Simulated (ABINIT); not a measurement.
Runs of ABINIT 10.8.3 (patched build) on AlCl. The structure is hexagonal, space group P6_3mc (No. 186). The conventional cell has a = 4.038 Å, b = 4.038 Å, c = 6.591 Å, α = 90.00°, β = 90.00°, γ = 120.00°. Around Al (site symmetry 3m) lie 4 Cl at 2.45 to 2.54 Å. Cl (site symmetry 3m) is surrounded by 4 Al at 2.45 to 2.54 Å. The cell was built by a generator and needn't be a form met in nature.

```tsv
task	level	potentials or basis	cell	k mesh	cutoff (eV)	smearing	stop of the response cycle (tolvrs)	acoustic sum rule (asr)	gap on the mesh (eV)	pressure (GPa)	largest force (eV/Å)
single point	WC	PseudoDojo NC SR PBEsol v0.4 stringent	as given	6 × 6 × 3	680	fermi-dirac 0.05 eV	-	-	0.31	(a)	0.16
single point	SCAN	SPMS NC PBE v1.0	cell strained at random	6 × 6 × 3	599	fermi-dirac 0.05 eV	-	-	0.51	17.3	0.40
dielectric tensor	WC	PseudoDojo NC SR PBEsol v0.4 stringent	as given	6 × 6 × 4, shifted	680	fixed	1e-09	2	-	14.1	0.16
single point	r2SCAN	PseudoDojo NC SR PBE v0.5 standard	as given	6 × 6 × 3	952	fermi-dirac 0.05 eV	-	-	(b)	17.2	0.16
```

Alike in all rows: no spin polarisation.

Q: Fill in the values left out.

A: (a) 14.2; (b) 0.57.

Caveats: the potentials were made for another functional, which shifts forces and pressure; an odd mesh through Γ misses points on the zone boundary, where band edges often lie (some runs); the cutoff is short for stress, so the pressure is rough (some runs); a meta-GGA on potentials with a model core is unreliable (some runs); the cell is more than 3 GPa from zero pressure, which shifts response properties (some runs); so large a pressure means that the cell lies far from this level's equilibrium, or that cutoff or potentials fall short (some runs).

Run times: 4 timed runs behind this (inputs of 4 atoms) needed 24 s to 20 min of wall time each, on one thread of AMD EPYC 9R45 (Zen 5) or Arm Neoverse V1. For example: WC single point, 24 s; r2SCAN single point, 3.2 min; SCAN single point, 7.4 min. The times give a sense of scale, and aren't a controlled comparison. The hosts were shared with other jobs, which can slow a run.
